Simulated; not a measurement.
## Cs$_{2}$GeI$_{6}$, a known structure type with other elements, at an estimated volume

```
Ge Cs I
1.0
     0.00000    5.77552    5.77552
     5.77552    0.00000    5.77552
     5.77552    5.77552    0.00000
Ge Cs I
1 2 6
Direct
  0.00000 0.00000 0.00000
  0.25000 0.25000 0.25000
  0.75000 0.75000 0.75000
  0.75500 0.24500 0.24500
  0.24500 0.75500 0.24500
  0.24500 0.75500 0.75500
  0.75500 0.24500 0.75500
  0.24500 0.24500 0.75500
  0.75500 0.75500 0.24500
```

Single point with PBE, no spin polarisation. Cutoff 420 eV, PAW datasets, 4×4×4 Γ-centred k mesh, cold filling (width 0.0631 eV).

**Formation energy.** -0.79 eV an atom against the elements' usual phases (free molecules for gases, crystals otherwise, with no correction for O₂ or N₂), so it is bound against them; other compounds may still compete. Relaxing would lower it.
**Charges.** Bader charges in e: Cs +0.82, Ge +0.83, I -0.41. In the mean Ge gives up most and I takes most.
**Stress.** The pressure is 0.3 GPa (compression positive), so with the atoms held at these fractions the cell is close to zero pressure.
**Contacts.** Ge–I at 2.83 Å: least valence density 0.33 e/Å³ and ELF 0.60 there. Cs–I at 4.08 Å: least valence density 0.04 e/Å³ and ELF 0.03 there. Both are smooth PAW fields, read partly inside the augmentation spheres.
**Electronic structure.** It is a metal on this mesh, though the bands barely overlap, with about 5 states/eV a cell as the mean within 0.25 eV of the Fermi level, mostly I p (96 %).
**Forces.** The largest is on I9 (and as large on other atoms): 0.16 eV/Å, components (0.00, 0.00, 0.16). It makes 0° with the line to a nearest neighbour, Ge1 at 2.83 Å, pointing towards it.

Origin: a known structure type with other elements, at an estimated volume, so it need not be a known compound.

Cost: the run behind this (9 atoms in its input) took 65 s on one thread (processor not recorded). The program was a development build.
